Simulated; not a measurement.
input.yaml

```yaml
crystal:
  lattice:
    - [5.2371102848, 0.0, 0.0]
    - [-2.6185551424, 4.535470549, 0.0]
    - [0.0, 0.0, 3.192588277]
  atoms:
    - { symbol: Sn, position: [1.0, 0.0, 0.0] }
    - { symbol: Sn, position: [0.3333333333, 0.6666666667, 0.5] }
    - { symbol: Sn, position: [0.6666666667, 0.3333333333, 0.5] }
hamiltonian:
  xc: rpbe
  pseudopotentials:
    kind: paw
    paw:
      Sn: "pseudopotentials/Sn.paw"
basis:
  ecutwfc: 420
  fft_grid_basis: typed
kpoints:
  mp_grid: { grid: [8, 8, 11], shift: [0, 0, 0] }
magnetization:
  spin_polarized: false
scf:
  occupations: { method: fermi_dirac, width: 0.1 }
  lower_state_search: "off"
output:
  stress: true
```

and its output:

```
Engine: dft, x86_64-unknown-linux-gnu
Pseudopotentials: kind: paw
Pseudopotential: Sn, paw, valence charge 14, recommended cutoff 420 eV (normal) 
Functional definition: RPBE
  parameter kappa = 0.804
  parameter beta = 0.06672455060314922
  exchange = rpbe_x(kappa = kappa, mu = beta*pi^2/3)
  correlation = pbe_c(beta = beta)
Crystal: 3 atoms, lattice volume = 75.833 Å³
Basis set: ecut = 420 eV, 1505 PW (Γ)
Bands: 25, of which v1, the nominal top of the filled ones, is band 21 counted from 1 (20 counted from 0)
Symmetry: 24 space group operations
Space group: P6/mmm (ITA 191), of the structure as read, at distance tolerance 4.2e-5 Å
k-points: 60 of 704
Non-local potential: Sn, projectors of the file, l = 0: 2, l = 1: 2, l = 2: 2, l = 3: 2
PAW form: soft (Blöchl's): semilocal exchange-correlation on the pseudo side does not see the compensation charge
PAW frozen core: Sn, regenerated for the run's functional, and the local potential with it (the file was generated under x = pbe(κ = 0.804, μ = 0.2195149727645171), c = pbe(β = 0.06672455060314922))
PAW one-centre angular grid: Sn, 590 points (default); XC on 64 Gauss nodes
Initial density: superposition of atomic densities (neutral atoms: chi_scale 0, normalization atom), corrected by the library's trained network
Initial wavefunctions: pseudopotential atomic-orbital guess
Functional: x = rpbe, c = pbe(β = 0.06672455060314922)
SCF iter   1: F=—  HF=-18097.851360 eV  |F-HF|=—  |Δ(HF+E_count)|=         —  Δρ=3.16e-3  dr2=3.87e-3  ethr=1.77e-3  ⟨swp⟩=7.6  Hψ=15136  notcnv=0  defer=29
automatic band count: the SCF goes on with 29 bands, as 25 were too few: the levels above may hold too much charge
SCF iter   2: F=—  HF=-18097.848674 eV  |F-HF|=—  |Δ(HF+E_count)|=   2.69e-3  Δρ=9.76e-4  dr2=4.42e-4  ethr=9.22e-6  ⟨swp⟩=2.0  Hψ=3428  notcnv=0  defer=34
SCF iter   3: F=—  HF=-18097.848759 eV  |F-HF|=—  |Δ(HF+E_count)|=   8.43e-5  Δρ=5.35e-4  dr2=1.48e-4  ethr=1.05e-6  ⟨swp⟩=1.0  Hψ=1667  notcnv=0  defer=34
SCF iter   4: F=—  HF=-18097.848796 eV  |F-HF|=—  |Δ(HF+E_count)|=   3.68e-5  Δρ=6.35e-5  dr2=3.33e-6  ethr=3.52e-7  ⟨swp⟩=2.0  Hψ=2043  notcnv=0  defer=34
SCF iter   5: F=—  HF=-18097.848796 eV  |F-HF|=—  |Δ(HF+E_count)|=   1.09e-7  Δρ=1.96e-5  dr2=3.28e-7  ethr=7.93e-9  ⟨swp⟩=2.5  Hψ=2836  notcnv=0  defer=34
SCF iter   6: F=-18097.848795 eV  HF=-18097.848795 eV  |F-HF|=2.84e-9  |Δ(HF+E_count)|=   1.03e-7  Δρ=4.49e-6  dr2=1.56e-8  ethr=2.38e-10  ⟨swp⟩=4.8  Hψ=5916  notcnv=0
SCF 1 converged in 6 iterations: F = -18097.848795 eV  dr2 = 1.56e-8
SCF converged after 6 iterations
Free energy (F): -18097.848795 eV
Harris-Foulkes:  -18097.848795 eV  (|F-HF|=2.84e-9)
Internal energy: -18097.783150 eV  (E = F + TS)
E sigma→0 (E₀):  -18097.815973 eV
Entropy (-TS):   -0.065645 eV (-21.882 meV/atom)
Fermi energy:    12.083974 eV
--- Per-component energies (eV) ---
  E_band       = -195.971935
  E_kinetic    = 560.488097
  E_local      = -2327.365127  (includes V_loc(G=0)·N_el)
  E_nonlocal   = -99.564807
  E_hartree    = 1509.976723
  E_xc         = -1151.550182
  E_vxc        = -288.553690  (∫ρ·V_xc dr)
  E_paw        = -12430.296254  (= ΣΔE_a)
  E_vpaw       = -1060.936509  (= ΣTr[D̂ρ^β])
  E_aug_tail   = -0.000001  (compensation charges beyond the density's cutoff)
  E_ewald      = -4159.550432
  E_core_change = 0.078832  (= ΣΔE_core)
  E_smearing   = -0.065645  (= −TS)
  E_closure    = -0.000000  (closes the sum)
  Σ components = -18097.848795   (vs F -18097.848795, Δ=0.00e0)
--- Stress (GPa, compression-positive) ---
        9.001339       0.000000       0.000000
        0.000000       9.001339       0.000000
        0.000000       0.000000       5.292428
  P = ⅓ Tr σ = 7.7650 GPa (77.650 kbar)
```

Run time: the RPBE equation of state behind this (3 atoms in its input) needed 4.3 s of wall time on 2 threads (processor not recorded). The program was a development build.
